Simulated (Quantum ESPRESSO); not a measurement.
Runs of Quantum ESPRESSO 7.5 on LiTi. Symmetry: Cm, No. 8, monoclinic system. The conventional cell has a = 4.471 Å, b = 2.654 Å, c = 4.597 Å, α = 90.00°, β = 102.49°, γ = 90.00°. Li (site symmetry m) is surrounded by 3 Ti at 2.51 to 2.58 Å and 6 Li at 2.60 to 2.65 Å. Ti (site symmetry m) has 3 Li at 2.51 to 2.58 Å and 6 Ti at 2.60 to 2.65 Å as nearest neighbours. The cell was built by a generator and needn't be a form met in nature.

```csv
task,level,potentials or basis,cell,k mesh,cutoff (eV),smearing,dos occupations,form of the LDA correlation,most ionic steps,forc conv thr,etot conv thr,gap on the mesh (eV),pressure (GPa),largest force (eV/Å)
single point,PBE,SSSP 1.3 efficiency PBE,as given,12 × 12 × 6,748,fermi-dirac 0.05 eV,-,-,-,-,-,none,18.9,0.25
projected density of states,PBE+D3,JTH 2.0 LDA,as given,12 × 12 × 6,490,fermi-dirac 0.2 eV,tetrahedra_opt,-,-,-,-,none,14.5,(a)
single point,PBE,PseudoDojo 0.5 SR PBE standard,as given,12 × 12 × 6,1143,fermi-dirac 0.136 eV,-,-,-,-,-,none,19.3,0.25
relaxation of cell and atoms,LDA+D2,GBRV 1.5 LDA,relaxed to 0.3 kbar,10 × 10 × 5,612,cold 0.05 eV,-,PZ81,40,0.0004 Ry/bohr,1e-05 Ry,none,0.0,-
```

Alike in all rows: no spin polarisation.

Estimate the missing entries.

(a) 0.23.

Caveats: so large a pressure means that the cell lies far from this level's equilibrium, or that cutoff or potentials fall short (some runs); pairwise dispersion overbinds metals, which lowers pressure and volume (some runs); the potentials were made for another functional, which shifts forces and pressure (some runs); the cutoff is low for these files, which shifts pressure and relaxed volume (some runs); D2 keeps the scale fitted for PBE (some runs).

A gap of «none» marks a metal or a gap under the smearing width.

Run times: 4 timed runs behind this (inputs of 2 atoms) took 25 s to 5.3 min of wall time each, on one thread of AMD EPYC 9R45 (Zen 5). Of these: PBE single point (2 runs), 25 to 58 s each; LDA+D2 cell relaxation, 5.3 min. Launch command of the longest: `OMP_NUM_THREADS=1 pw.x -in pw.in > pw.out`. This isn't a like-for-like benchmark. The hosts were shared with other jobs.
